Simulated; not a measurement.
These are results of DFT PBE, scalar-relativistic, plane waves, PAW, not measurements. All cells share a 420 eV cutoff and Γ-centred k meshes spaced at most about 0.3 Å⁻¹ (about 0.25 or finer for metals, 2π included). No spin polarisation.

Each guess is relaxed in cell and atoms at zero pressure, on a coarse mesh first where it starts far from rest and then on a converged one. The steps can't lower the symmetry of the start, but it can rise. Energies are static (0 K, no zero-point motion).

Two unrelaxed guesses for CaLa2Cd3:

A.

Space group P6/mmm (No. 191). a = 6.419 Å, b = 6.419 Å, c = 3.853 Å, α = 90.00°, β = 90.00°, γ = 120.00°
| atom | site | symmetry | x | y | z |
| --- | --- | --- | --- | --- | --- |
| Ca | 1a | 6/mmm | 0.0000 | 0.0000 | 0.0000 |
| La | 2c | -6m2 | 0.3333 | 0.6667 | 0.0000 |
| Cd | 3g | mmm | 0.5000 | 0.0000 | 0.5000 |

B.

Space group P6/mmm (No. 191). a = 6.104 Å, b = 6.104 Å, c = 5.265 Å, α = 90.00°, β = 90.00°, γ = 120.00°
```
atom  site  symmetry       x       y       z
  Ca    1b     6/mmm  0.0000  0.0000  0.5000
  La    2c      -6m2  0.3333  0.6667  0.0000
  Cd    3g       mmm  0.5000  0.0000  0.5000
```

Question: Which guess leads to the lower structure, and by how much?

Answer: B ends lower, by 72 meV/atom. A: P6/mmm at 22.9 Å³/atom → P6/mmm at 34.3 Å³/atom; B: P6/mmm at 28.3 Å³/atom → P6/mmm at 33.9 Å³/atom. Counting all near atoms (those within 1.25 times the shortest distance at each site; a plus sign parts nearer from farther groups), the end of A has Ca 6+12, La 6+6, Cd 8 and the end of B has Ca 6, La 6+3, Cd 10. End of A. Conventional cell: a = 6.575 Å, c = 5.491 Å. Ca has 6 La at 3.80 Å and 12 Cd at 4.28 Å; La has 6 Cd at 3.34 Å, 3 La at 3.80 Å and 3 Ca at 3.80 Å; around Cd lie 4 Cd at 3.29 Å, 4 La at 3.34 Å and 4 Ca at 4.28 Å. End of B. Conventional cell: a = 6.532 Å, c = 5.509 Å. Around Ca lie 6 Cd at 3.27 Å; La has 6 Cd at 3.34 Å and 3 La at 3.77 Å; around Cd lie 2 Ca at 3.27 Å, 4 Cd at 3.27 Å and 4 La at 3.34 Å.

Ends held by symmetry can be saddle points. Neither end is the lowest form computed: that has space group R-3m (No. 166) and lies 132 meV/atom below the better end. Some types were kept out of the candidates beforehand, so the set may lack a known form.
